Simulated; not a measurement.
## One structure, 5 elements: CsC3, HfC3, WC3, IrC3, BiC3

Plane-wave DFT with scalar-relativistic PAW potentials, cutoff 420 eV, Γ-centred meshes chosen by cell and gap, Gaussian smearing with energies taken to zero width. Every cell was relaxed (cell and atoms) in a run of its own, within the symmetry of its start. Functional: PBE.

All members share space group Pm-3n and the same sites; only the element on one set of sites changes (Cs, Hf, W, Ir, Bi). Members needn't be the stable form of their composition. Energies over the elements, where given, are against the elements' standard states in the same functional (H₂, N₂, O₂ and halogens uncorrected, Hg as a solid). The first member:

Space group Pm-3n (No. 223). a = 5.020 Å, b = 5.020 Å, c = 5.020 Å, α = 90.00°, β = 90.00°, γ = 90.00°
| atom | site | symmetry | x | y | z |
| --- | --- | --- | --- | --- | --- |
| Cs | 2a | m-3. | 0.0000 | 0.0000 | 0.0000 |
| C | 6c | -4m.2 | 0.0000 | 0.5000 | 0.2500 |

Question: How do size, gap and binding change along the row?

Answer:
| compound | V (Å³/atom) | a (Å) | energy over elements (eV/atom) |
| --- | --- | --- | --- |
| CsC3 | 15.81 | 5.020 | 4.455 |
| HfC3 | 9.77 | 4.276 | 1.941 |
| WC3 | 8.45 | 4.074 | 2.107 |
| IrC3 | 8.58 | 4.094 | 2.667 |
| BiC3 | 12.79 | 4.677 | 3.569 |

Over the series the volume has no steady trend along the row (least for W); all are metallic on the mesh; none is bound against its elements in this structure, and Hf comes closest. A least volume inside the transition series is what filling first bonding and then antibonding d states gives.

Spin-orbit coupling is left out, which matters for the bands of heavy elements. For Tl, Pb and Bi spin-orbit coupling shifts energies too.

Run times: 11 timed runs behind this needed 2.5 to 49 s of wall time each (median 15 s), on 1 to 2 threads of AMD EPYC 7R43 (Zen 3) or Intel Xeon 6975P-C (Granite Rapids), where recorded. Launch command of the longest: `dft run input.yaml --threads 1 --pin off --max-ram 2560MiB --backend cpu --events-out ev --progress --plain --runs-dir out`. Some hosts were shared with other jobs. The program was a development build.
